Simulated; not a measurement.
Structure: GaB₃Sb₄, ordered on the zincblende lattice (Pmm2) with 8 atoms a cell, at its r2SCAN minimum. Space group Pmm2 (No. 25), orthorhombic; a = 3.847 Å, b = 7.756 Å, c = 5.485 Å in the conventional setting, 20.46 Å³ an atom. Around B lie 4 Sb at 2.32–2.33 Å; around Sb lie 3 B at 2.27–2.32 Å and 1 Ga at 2.57 Å; around B lie 4 Sb at 2.27–2.32 Å; around Sb lie 4 B at 2.32–2.33 Å; around Ga lie 4 Sb at 2.54–2.57 Å; around Sb lie 2 B at 2.33 Å and 2 Ga at 2.54 Å.

```cif
data_structure
_symmetry_space_group_name_H-M 'Pmm2'
_symmetry_Int_Tables_number 25
_cell_length_a 3.8467
_cell_length_b 7.7562
_cell_length_c 5.4848
_cell_angle_alpha 90.000
_cell_angle_beta 90.000
_cell_angle_gamma 90.000
_cell_volume 163.64
loop_
_atom_site_label
_atom_site_type_symbol
_atom_site_symmetry_multiplicity
_atom_site_Wyckoff_symbol
_atom_site_fract_x
_atom_site_fract_y
_atom_site_fract_z
_atom_site_occupancy
B1 B 2 g 0.00000 0.76567 0.99960 1
Sb1 Sb 2 h 0.50000 0.77341 0.23489 1
B2 B 1 c 0.50000 0.00000 0.49603 1
Sb2 Sb 1 a 0.00000 0.00000 0.73415 1
Ga1 Ga 1 d 0.50000 0.50000 0.49935 1
Sb3 Sb 1 b 0.00000 0.50000 0.80149 1
```

The questions ask for values computed with a plane-wave code on this geometry. Non-magnetic throughout. Whether this structure exists isn't addressed.

Given (6×4×6 mesh): r2SCAN gives an indirect gap of 0.15 eV, from Γ to X; the least direct gap is 0.23 eV at Γ.

Task: What does PBE give for the gap (6×4×6 mesh)?

Result: PBE gives no gap: the lowest nominally empty band dips 0.01 eV below the top of the last filled one (its bottom at X, the top at Γ), so the cell is a metal or semimetal at this level.

Task: How does the gap change from r2SCAN to PBE+SOC (6×4×6)?

Result: PBE+SOC gives no gap: the lowest nominally empty band dips 0.06 eV below the top of the last filled one (its bottom at X, the top at Γ), so the cell is a metal or semimetal at this level. Spin-orbit coupling itself accounts for -0.04 eV.

Task: How does the gap change from r2SCAN to HSE06 (4×2×4)?

Result: With HSE06 the valence top lies at Γ and the conduction bottom at X, 0.49 eV higher; the smallest vertical gap, at Γ, is 0.62 eV. The gap differs by +0.34 eV from r2SCAN's.

Task: Roughly how does the cost of the HSE06 run (4×2×4) compare with r2SCAN's (6×4×6)?

Result: About 5 times as much (9 core-minutes against 100 core-seconds, on 4 threads of Arm Neoverse V2, on a shared host).

Only the levels marked +SOC include spin-orbit coupling.

The meshes of the hybrids are coarse, so their gaps aren't converged to the digits shown.
